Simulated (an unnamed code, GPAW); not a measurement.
# Geometry or basis: what sets the conductance of an In chain with an Fe atom on top of one atom

Wanted: T(E) of an In chain with an Fe atom on top of one atom at a relaxed geometry in two programs, beside the unrelaxed structure.

Method: unnamed-code plane waves; relaxation of the junction with the lead ends held; PAW set soft_1, in the first sound run; inputs show where later runs differ, in GPAW 26.7.0 and the unnamed code.

Report form: the programs' logs are mostly left out.

### 1. Set-up

The cell holds 14 atoms: 13 In and 1 Fe. Cell: a = 9.000 Å, b = 9.000 Å, c = 38.350 Å, α = 90.0°, β = 90.0°, γ = 90.0°. Regions: left lead, 6 atoms (6 In); channel, 2 atoms (1 In and 1 Fe); right lead, 6 atoms (6 In). Vacuum lies along a and b. The structure is stacked along c, and the current runs across the ab planes.

Structure file:

```cif
data_structure
_symmetry_space_group_name_H-M 'P 1'
_symmetry_Int_Tables_number 1
_cell_length_a 9.0000
_cell_length_b 9.0000
_cell_length_c 38.3500
_cell_angle_alpha 90.000
_cell_angle_beta 90.000
_cell_angle_gamma 90.000
_cell_volume 3106.35
loop_
_atom_site_label
_atom_site_type_symbol
_atom_site_fract_x
_atom_site_fract_y
_atom_site_fract_z
_atom_site_occupancy
In1 In 0.50000 0.50000 0.03846 1
In2 In 0.50000 0.50000 0.11538 1
In3 In 0.50000 0.50000 0.19231 1
In4 In 0.50000 0.50000 0.26923 1
In5 In 0.50232 0.49674 0.34492 1
In6 In 0.49025 0.49882 0.42405 1
In7 In 0.50011 0.50171 0.50080 1
Fe8 Fe 0.77489 0.50884 0.49931 1
In9 In 0.50125 0.50913 0.57683 1
In10 In 0.50038 0.49829 0.65411 1
In11 In 0.50000 0.50000 0.73077 1
In12 In 0.50000 0.50000 0.80769 1
In13 In 0.50000 0.50000 0.88462 1
In14 In 0.50000 0.50000 0.96154 1
```

### 2. Relaxing the atoms

Transmission follows bond lengths closely, so the atoms between the held lead ends are relaxed first, from a slightly shaken start that lets symmetry break.

The input, input.yaml:

```yaml
crystal:
  lattice:
    - [9.0, 0.0, 0.0]
    - [0.0, 9.0, 0.0]
    - [0.0, 0.0, 38.35]
  atoms:
    - { symbol: In, position: [0.5, 0.5, 0.0384615385] }
    - { symbol: In, position: [0.5, 0.5, 0.1153846154] }
    - { symbol: In, position: [0.5, 0.5, 0.1923076923] }
    - { symbol: In, position: [0.5, 0.5, 0.2692307692] }
    - { symbol: In, position: [0.5023183992, 0.4967350861, 0.3449229541] }
    - { symbol: In, position: [0.4902500981, 0.4988225595, 0.4240528863] }
    - { symbol: In, position: [0.5001102421, 0.5017061468, 0.5008004471] }
    - { symbol: Fe, position: [0.7748928468, 0.5088409557, 0.4993140222], spin: 3.0 }
    - { symbol: In, position: [0.5012451769, 0.5091319361, 0.5768337009] }
    - { symbol: In, position: [0.5003809817, 0.4982937349, 0.6541078434] }
    - { symbol: In, position: [0.5, 0.5, 0.7307692308] }
    - { symbol: In, position: [0.5, 0.5, 0.8076923077] }
    - { symbol: In, position: [0.5, 0.5, 0.8846153846] }
    - { symbol: In, position: [0.5, 0.5, 0.9615384615] }
magnetization:
  spin_polarized: true
kpoints:
  mp_grid: { grid: [1, 1, 2] }
hamiltonian:
  xc: pbe
  pseudopotentials: { kind: paw, paw: { folder: soft_1 } }
scf:
  occupations: { method: fermi_dirac, width: 0.1 }
relax:
  f_tol: 0.03
  max_steps: 80
  constraints: [{ sites: [0, 1, 2, 3, 10, 11, 12, 13] }]
```

The run is started by

```bash
$ dft run input.yaml --threads 4 --pin off --max-ram 8192MiB --backend cpu --events-out ev --progress --plain --runs-dir out
```

Run time: 15 min. Hardware: 4 threads of Arm Neoverse V2, shared host; peak memory 6.8 GiB.

Relaxation path:

```
step  energy less that of the first step (eV)  largest force component (eV/Å)
   1                                   0.0000                          0.8460
   2                                  -0.1371                          0.3682
   3                                  -0.3027                          0.3200
   4                                  -0.5078                          0.3477
   5                                  -0.7691                          0.4704
   6                                  -1.0096                          0.3534
   7                                  -1.1514                          0.1484
   8                                  -1.1920                          0.0621
   9                                  -1.2112                          0.1410
  10                                  -1.2296                          0.0808
  11                                  -1.2432                          0.0857
  12                                  -1.2534                          0.0591
  13                                  -1.2588                          0.0663
  14                                  -1.2603                          0.0381
  15                                  -1.2609                          0.0103
```

The atoms that moved most (Å):

```
atom      dx      dy      dz  length
 Fe8  -2.012   0.359   0.044   2.045
 In7  -1.290  -1.436  -0.014   1.930
 In5  -0.471  -0.519   0.299   0.762
In10  -0.471  -0.534  -0.234   0.750
 In6   0.146   0.041   0.355   0.386
 In9   0.041  -0.050  -0.355   0.361
```

Numbers from this step:

- free energy: -77236.1075 eV
- smearing term TS: 0.7610 eV
- magnetization: 3.321 μB
- absolute magnetization: 6.859 μB
- symmetry operations: 1

Site moment by atom:

```
atom  site moment (μB)
 In1             -0.06
 In2              0.02
 In3              0.10
 In4              0.09
 In5              0.04
 In6             -0.05
 In7             -0.09
 Fe8              2.67
 In9             -0.05
In10              0.05
In11              0.09
In12              0.09
In13              0.01
In14             -0.06
```

The relaxation lowered the energy of the cell by 1.26 eV.

### 3. Plane-wave reference (PBE)

A plane-wave run comes first: its basis does not favour the atoms, so it serves as the reference for the orbital bases.

This step: unnamed-code plane waves; Landauer transmission by layers, zero bias; PAW set soft_1 (unnamed code).

The input, input.yaml:

```yaml
crystal:
  lattice:
    - [9.0, 0.0, 0.0]
    - [0.0, 9.0, 0.0]
    - [0.0, 0.0, 38.35]
  atoms:
    - { symbol: In, position: [0.5, 0.5, 0.0384615385] }
    - { symbol: In, position: [0.5, 0.5, 0.1153846154] }
    - { symbol: In, position: [0.5, 0.5, 0.1923076923] }
    - { symbol: In, position: [0.5, 0.5, 0.2692307692] }
    - { symbol: In, position: [0.4499523392, 0.4390785942, 0.3527086785] }
    - { symbol: In, position: [0.5064467343, 0.5033305376, 0.4333106438] }
    - { symbol: In, position: [0.3568157817, 0.3421811818, 0.5004275039] }
    - { symbol: Fe, position: [0.5513090309, 0.5487325322, 0.5004551285], spin: 3.0 }
    - { symbol: In, position: [0.505752354, 0.503573997, 0.5675793205] }
    - { symbol: In, position: [0.4480146518, 0.4389315537, 0.6480118372] }
    - { symbol: In, position: [0.5, 0.5, 0.7307692308] }
    - { symbol: In, position: [0.5, 0.5, 0.8076923077] }
    - { symbol: In, position: [0.5, 0.5, 0.8846153846] }
    - { symbol: In, position: [0.5, 0.5, 0.9615384615] }
magnetization:
  spin_polarized: true
kpoints:
  mp_grid: { grid: [1, 1, 2] }
hamiltonian:
  xc: pbe
  pseudopotentials: { kind: paw, paw: { folder: soft_1 } }
scf:
  occupations: { method: fermi_dirac, width: 0.1 }
output:
  transmission:
    leads: [[0, 1]]
    e_range: [-2, 2]
    de: 0.025
    kmesh: [1, 1]
    reduced_basis: true
  write_potential: true
  write_density: true
  volumetric_format: npy
```

Run time: 3.9 min. Hardware: 4 threads; peak memory 6 GiB; 12 min of CPU time.

This step gave:

| Item | Value |
| --- | --- |
| free energy | -77236.1074 eV |
| smearing term TS | 0.7611 eV |
| magnetization | 3.329 μB |
| lead level | 0 eV from the Fermi level |
| transmission at the Fermi level, spin up | 0.9663 |
| transmission at the Fermi level, spin down | 0.9853 |
| lead channels, spin up | 3 |
| lead channels, spin down | 3 |
| step of the potential along the lead | 112.5 meV |
| offset of the lead | 0 Å |
| filling of the lead less its bulk value, in size | 4.6 meV |
| conductance | 1.038 G₀ |

Each spin. The transmission, zone mean by energy, zero at the Fermi level:

```
energy (eV)  T, spin up  T, spin down
     -2.000      0.0232             0
     -1.900           0             0
     -1.800           0             0
     -1.700           0             0
     -1.600           0             0
     -1.500           0             0
     -1.400           0             0
     -1.300           0         0.811
     -1.200           0         0.959
     -1.100       0.889         0.976
     -1.000       0.925         0.990
     -0.925       0.906         1.000
     -0.900       0.898         0.999
     -0.800       0.860         0.832
     -0.700       0.825        0.0502
     -0.600       0.804         0.179
     -0.500       0.803         0.400
     -0.400       0.836         0.436
     -0.300       0.958         0.492
     -0.275       0.999         0.995
     -0.200     0.00938         0.943
     -0.100       0.843         0.952
      0.000       0.966         0.985
      0.100        1.64          1.01
      0.200        1.79          1.05
      0.300        2.18          1.19
      0.400        2.51          1.46
      0.500        2.67          1.96
      0.550        2.68          2.24
      0.600        2.65          2.44
      0.675        2.51          2.66
      0.700        2.45          2.47
      0.800        2.18          2.45
      0.900        1.88          2.30
      1.000        1.55          2.10
      1.100        1.39          1.94
      1.200        1.46          1.83
      1.300        1.49          1.73
      1.400        1.47          1.62
      1.500        1.46          1.51
      1.600        1.49          1.45
      1.700        1.57          1.44
      1.800        1.69          1.51
      1.900        1.83          1.67
      2.000        1.90          1.73
```

Each spin. The open channels, zone mean by energy, zero at the Fermi level:

```
energy (eV)  channels, spin up  channels, spin down
     -2.000                  1                    0
     -1.800                  0                    0
     -1.600                  0                    0
     -1.400                  0                    0
     -1.200                  0                    1
     -1.000                  1                    1
     -0.800                  1                    1
     -0.600                  1                    1
     -0.400                  1                    1
     -0.200                  1                    3
      0.000                  3                    3
      0.200                  3                    3
      0.400                  3                    3
      0.600                  3                    3
      0.800                  3                    3
      1.000                  3                    3
      1.200                  3                    3
      1.400                  3                    3
      1.600                  3                    3
      1.800                  3                    3
      2.000                  3                    3
```

At 0.0000 eV from the Fermi level; k in fractions of b1, b2; points that symmetry leaves. k resolved, by row:

```
spin  k1  k2  weight  t_junction_0  channels_crystal_0
  up   0   0       1        0.9663                   3
  dn   0   0       1        0.9853                   3
```

Crystal 0, spin up, k parallel (0, 0); distinct values, listed up to 1.5 1/Å. The Im kz of the slowest decaying states by energy, zero at the Fermi level:

```
energy (eV)  decay 1 (Å⁻¹)  decay 2 (Å⁻¹)  decay 3 (Å⁻¹)  decay 4 (Å⁻¹)
     -2.000          0.648          0.649           1.11           1.23
     -1.800         0.0277          0.616          0.617           1.09
     -1.600         0.0390          0.581          0.582           1.06
     -1.400         0.0365          0.544          0.545           1.04
     -1.200         0.0158          0.503          0.505           1.01
     -1.000          0.458          0.460          0.983           1.12
     -0.800          0.408          0.409          0.955           1.09
     -0.600          0.349          0.351          0.927           1.07
     -0.400          0.277           0.28          0.897           1.04
     -0.200          0.177          0.181          0.867           1.02
      0.000          0.835          0.991           1.11           1.11
      0.200          0.802          0.964           1.08           1.09
      0.400          0.768          0.936           1.06           1.06
      0.600          0.732          0.907           1.04           1.04
      0.800          0.695          0.877           1.02           1.02
      1.000          0.655          0.846          0.992          0.993
      1.200          0.613          0.814          0.967          0.968
      1.400          0.567          0.781          0.941          0.943
      1.600          0.518          0.746          0.915          0.916
      1.800          0.463          0.709          0.887          0.888
      2.000          0.402          0.671          0.856          0.859
```

Crystal 0, spin up, k parallel (0, 0). Re kz of states that move upwards against energy, zero at the Fermi level:

```
energy (eV)  channel 1 (Å⁻¹)  channel 2 (Å⁻¹)  channel 3 (Å⁻¹)
     -2.000             1.03                -                -
     -1.800                -                -                -
     -1.600                -                -                -
     -1.400                -                -                -
     -1.200                -                -                -
     -1.000            -1.02                -                -
     -0.800           -0.999                -                -
     -0.600           -0.976                -                -
     -0.400           -0.955                -                -
     -0.200           -0.935                -                -
      0.000           -0.915            0.114            0.121
      0.200           -0.896            0.244            0.247
      0.400           -0.877            0.327            0.329
      0.600           -0.859            0.393            0.395
      0.800           -0.841            0.451            0.452
      1.000           -0.823            0.502            0.504
      1.200           -0.805            0.550            0.551
      1.400           -0.788            0.594            0.595
      1.600           -0.771            0.636            0.637
      1.800           -0.754            0.676            0.677
      2.000           -0.737            0.714            0.716
```

Crystal 0, spin dn, k parallel (0, 0); distinct values, listed up to 1.5 1/Å. Im kz of the slowest decaying states against energy, zero at the Fermi level:

```
energy (eV)  decay 1 (Å⁻¹)  decay 2 (Å⁻¹)  decay 3 (Å⁻¹)  decay 4 (Å⁻¹)
    -2.0000         0.0238          0.610          0.611           1.10
    -1.7500         0.0397          0.566          0.567           1.06
    -1.5000         0.0334          0.517          0.519           1.03
    -1.2500          0.462          0.464          0.999           1.13
    -1.0000          0.399          0.401          0.964           1.10
    -0.7500          0.322          0.325          0.929           1.07
    -0.5000          0.217          0.221          0.892           1.04
    -0.2500          0.853           1.00           1.12           1.12
     0.0000          0.813          0.970           1.09           1.09
     0.2500          0.770          0.935           1.06           1.06
     0.5000          0.725          0.899           1.03           1.04
     0.7500          0.677          0.861           1.00           1.01
     1.0000          0.626          0.822          0.974          0.975
     1.2500          0.570          0.780          0.942          0.943
     1.5000          0.508          0.736          0.906          0.909
     1.7500          0.437          0.690          0.868          0.874
     2.0000          0.353          0.640          0.828          0.838
```

Crystal 0, spin dn, k parallel (0, 0). The Re kz of states that move upwards by energy, zero at the Fermi level:

```
energy (eV)  channel 1 (Å⁻¹)  channel 2 (Å⁻¹)  channel 3 (Å⁻¹)
     -1.400                -                -                -
     -1.300            -1.05                -                -
     -1.200            -1.03                -                -
     -1.100            -1.02                -                -
     -1.000            -1.00                -                -
     -0.900           -0.992                -                -
     -0.800           -0.980                -                -
     -0.700           -0.970                -                -
     -0.600           -0.959                -                -
     -0.500           -0.949                -                -
     -0.400           -0.939                -                -
     -0.300           -0.929                -                -
     -0.200           -0.919            0.141            0.147
     -0.100           -0.909            0.208            0.212
      0.000           -0.900            0.258            0.261
      0.100           -0.890            0.300            0.303
      0.200           -0.881            0.337            0.340
      0.300           -0.871            0.371            0.373
      0.400           -0.862            0.402            0.404
      0.500           -0.853            0.431            0.433
      0.600           -0.844            0.458            0.460
      0.700           -0.835            0.484            0.486
      0.800           -0.826            0.509            0.511
      0.900           -0.817            0.533            0.535
      1.000           -0.808            0.556            0.558
      1.100           -0.800            0.578            0.580
      1.200           -0.791            0.600            0.601
      1.300           -0.782            0.621            0.622
      1.400           -0.774            0.641            0.643
      1.500           -0.765            0.661            0.663
      1.600           -0.757            0.681            0.683
      1.700           -0.748            0.700            0.702
      1.800           -0.740            0.720            0.721
      1.900           -0.731            0.738            0.740
      2.000           -0.723            0.757            0.758
```

The electrostatic potential energy of an electron (with the applied field's), less the Fermi level, planar mean oscillates, so the rows of the table below give means over windows of 2.98 Å about each position, cut where the curve ends. Its maxima inside the range that stand out by 2 % of the span (Å: eV): 3.0: 3.27, 6.0: 3.27, 8.8: 3.21, 11.9: 3.17, 15.2: 3.17, 17.9: 3.11, 20.6: 3.11, 23.3: 3.17, 26.4: 3.17, 29.5: 3.21, 32.4: 3.27, 35.4: 3.27. Its minima: 1.4: 1.64, 4.4: 1.62, 7.4: 1.62, 10.4: 1.49, 13.5: 1.36, 16.6: 1.62, 19.2: 0.0670, 21.7: 1.62, 24.9: 1.37, 28.0: 1.49, 31.0: 1.62, 33.9: 1.62, 36.9: 1.64.

The electrostatic potential energy of an electron (with the applied field's), less the Fermi level, planar mean by z; means over each step:

z (Å), electrostatic potential energy of an electron (with the applied field's), less the Fermi level, planar mean (eV) and a bar from the least value:
```
     1.49       2.51 ##############################
     4.47       2.49 ##############################
     7.45       2.48 #############################
    10.43       2.37 ########################
    13.41       2.27 ####################
    16.39       2.46 ############################
    19.37       1.82 
    22.35       2.46 ############################
    25.33       2.30 #####################
    28.31       2.38 #########################
    31.29       2.49 #############################
    34.27       2.49 #############################
    37.25       2.35 #######################
```

The valence density, planar mean (density) oscillates, so the rows of the table below give means over windows of 2.98 Å about each position, cut where the curve ends. Its maxima inside the range that stand out by 2 % of the span (Å: e/Å³): 1.4: 0.139, 4.4: 0.140, 7.4: 0.140, 10.4: 0.139, 13.5: 0.139, 16.6: 0.140, 19.2: 0.375, 21.7: 0.139, 24.9: 0.139, 28.0: 0.139, 31.0: 0.140, 33.9: 0.140, 36.9: 0.139. Its minima: 3.0: 0.0117, 6.0: 0.0118, 8.8: 0.0118, 11.9: 0.00902, 15.1: 0.0101, 17.8: 0.0220, 20.6: 0.0220, 23.3: 0.0102, 26.4: 0.00928, 29.5: 0.0118, 32.4: 0.0118, 35.4: 0.0117.

Valence density, planar mean against z; means over each step:

```
z (Å)  density (e/Å³)  rho spin (e/Å³)
 1.49          0.0540         -0.00106
 4.47          0.0540           3.6e-4
 7.45          0.0541          0.00175
10.43          0.0535          0.00164
13.41          0.0530           6.6e-4
16.39          0.0550         -0.00133
19.37           0.122          0.00960
22.35          0.0538         -0.00105
25.33          0.0527           7.9e-4
28.31          0.0538          0.00173
31.29          0.0541          0.00160
34.27          0.0540           1.2e-4
37.25          0.0630         -0.00116
```

The largest of the program's own error estimates on the conductance is 57 %. T at the Fermi level is 0.976; the potential still steps by 112 meV from one lead period to the next, more than the program accepts for a lead, so the cell is too short for a firm reference, and the program's own error estimates apply.

[end of part 1 of 3]

[Logs are printed without paths, hosts, clocks, repeated set-up lines and the standing remarks that a program may print on its own settings, such as how far it seeks lower states.]

[Hosts, paths, dates, database ids (printed as entryN), source tags and the programs' standing remarks are cut or masked in the printed files.]
